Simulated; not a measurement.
# SrCd (CsCl type): other levels of theory at one geometry

One table from this session's results is given with a row withheld; the runs are named, their logs left out.

Computed with an electronic-structure code (DFT at several levels, plane waves, PAW, unless a step's input says otherwise).

1 further run of the same task is left out (it didn't finish).

### The system as given

The structure is cubic, space group Pm-3m (No. 221). The conventional cell has a = 4.063 Å, b = 4.063 Å, c = 4.063 Å, α = 90.00°, β = 90.00°, γ = 90.00°. Sr (site symmetry m-3m) has 8 Cd at 3.52 Å as nearest neighbours. Around Cd (site symmetry m-3m) lie 8 Sr at 3.52 Å.

Structure file:

```
Sr Cd
1.0
     4.06267    0.00000    0.00000
     0.00000    4.06267    0.00000
     0.00000    0.00000    4.06267
Sr Cd
1 1
Direct
  0.00000 0.00000 0.00000
  0.50000 0.50000 0.50000
```

An earlier run at PBE left this cell at 33.528 Å³/atom and 0.00 GPa (8×8×8 mesh), a metal on this mesh.

Levels to run: PBE+SOC; r²SCAN; PBEsol; LDA; HSE06. Hardware: 2 threads of Intel Xeon Platinum 8375C at 2.90GHz (Ice Lake), shared host.

Set-up of the first run:

Contents of input.yaml:

```yaml
crystal:
  lattice:
    - [4.0626678088, 0.0, 0.0]
    - [0.0, 4.0626678088, 0.0]
    - [0.0, 0.0, 4.0626678088]
  atoms:
    - { symbol: Sr, position: [0.0, 0.0, 0.0] }
    - { symbol: Cd, position: [0.5, 0.5, 0.5] }
basis:
  ecutwfc: 420
  ecutrho_ratio: 4
kpoints:
  mp_grid: { grid: [8, 8, 8] }
hamiltonian:
  xc: pbe
scf:
  occupations: { method: gaussian, width: 0.05 }
output:
  forces: true
  stress: true
  eigenvalues: true
  populations: true
  dos: { projected: true, de: 0.02 }
  write_density: true
  write_potential: true
  elf: true
  volumetric_format: npy
magnetization:
  noncollinear: true
  spin_orbit: true
```

Run with:

```bash
> dft run input.yaml --threads 2 --pin off --max-ram 2662MiB --backend cpu --events-out ev --progress --plain --runs-dir out
```

Steps of the session up to this table: PBE+SOC; r²SCAN; PBEsol; LDA; HSE06.

One table of the session follows, with a row left open; its other results are not shown here.

```
  level  pressure (GPa)
    PBE             0.0
    LDA               ?
 PBEsol            -1.7
PBE+SOC             0.0
 r²SCAN            -0.6
  HSE06             0.4
```

Q: Estimate the row for LDA from the others.

As computed: pressure (GPa): -3.2. In the column «pressure (GPa)» it is the lowest.

The pressure runs from -3.2 GPa (LDA) to 0.4 GPa (HSE06); a negative pressure means that level wants a smaller cell, a positive one a larger cell. Total energies of different levels have different zeros and can't be compared.

To keep in mind: Warnings in the runs' records: stress scf threshold loose, filled band counts differ across k points, stress exchange threshold loose.

Wall times with 2 atoms in the input: LDA single point, 1.1 s; PBEsol single point, 1.1 s; r2SCAN single point, 2.6 s; PBE single point with spin-orbit coupling, 6.9 s; PBE single point, 7.6 s; HSE06 single point, 29 s. They ran on 2 threads of Intel Xeon Platinum 8375C (Ice Lake). The times give a sense of scale, and aren't a controlled comparison. The machines were shared, and the program was a development build.
